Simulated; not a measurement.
Method: DFT PBE, scalar-relativistic, plane waves, PAW. The final run on the 12-atom cell used 420 eV, a Γ-centred 6×6×4 mesh, 0.02 eV smearing and no spin polarisation.

Formation energies are uncorrected and count from the elements' standard states at the same level.

Q: Suggest a trial structure for an orthorhombic semiconductor that holds S and 3 more elements, with a gap near 2.4 eV, a formation energy near −1.05 eV/atom and about 25 Å³ per atom, in a cell of 12 atoms.

A: Mg2ZnTeS2, space group Cmc2_1 (No. 36). Mg has 3 S at 2.48 Å and 1 Te at 2.80 Å; Zn has 2 S at 2.38 Å and 2 Te at 2.66–2.67 Å; Te is surrounded by 2 Zn at 2.66–2.67 Å and 2 Mg at 2.80 Å; S has 1 Zn at 2.38 Å and 3 Mg at 2.48 Å.

```cif
data_structure
_symmetry_space_group_name_H-M 'P 1'
_symmetry_Int_Tables_number 1
_cell_length_a 7.1393
_cell_length_b 7.1393
_cell_length_c 6.8053
_cell_angle_alpha 90.000
_cell_angle_beta 90.000
_cell_angle_gamma 60.727
_cell_volume 302.57
loop_
_atom_site_label
_atom_site_type_symbol
_atom_site_fract_x
_atom_site_fract_y
_atom_site_fract_z
_atom_site_occupancy
Mg1 Mg 0.83345 0.52814 0.98168 1
Mg2 Mg 0.47186 0.16655 0.98168 1
Mg3 Mg 0.52814 0.83345 0.48168 1
Mg4 Mg 0.16655 0.47186 0.48168 1
Zn1 Zn 0.19311 0.80689 0.02275 1
Zn2 Zn 0.80689 0.19311 0.52275 1
Te1 Te 0.83864 0.16136 0.13332 1
Te2 Te 0.16136 0.83864 0.63332 1
S1 S 0.50158 0.83069 0.11778 1
S2 S 0.16931 0.49842 0.11778 1
S3 S 0.83069 0.50158 0.61778 1
S4 S 0.49842 0.16931 0.61778 1
```

- Volume per atom: 25.21 Å³
- Density: 3.36 g/cm³
- Formation energy: −1.051 eV/atom
- Gap on the 6×6×4 mesh of the 12-atom cell: 2.43 eV

The structure comes from a proposed guess, relaxed at this level; another structure or a mixture of phases may lie lower. The answer needn't be unique; the calculation gave this one.

These runs have no spin–orbit coupling, which can matter for Te. Kohn–Sham gaps at this level usually fall short of measured ones. The missing spin–orbit coupling can work the other way here. The reference forms of S and Te are held partly by dispersion forces, which this level lacks. A later test with randomly moved atoms came back to the same energy, though modes that don't fit the test's cell weren't probed.

Time and hardware: of two of the runs behind this (PBE cell relaxation; inputs of 12 atoms), the shorter needed 29 s of wall time and the longer 4.2 min, on one thread of Intel Xeon 6975P-C (Granite Rapids). Launch command: `dft run input.yaml --threads 1 --pin off --max-ram 2560MiB --backend cpu --events-out ev --progress --plain --runs-dir out`. The hosts were shared, so the times are rough. The program was a development build.
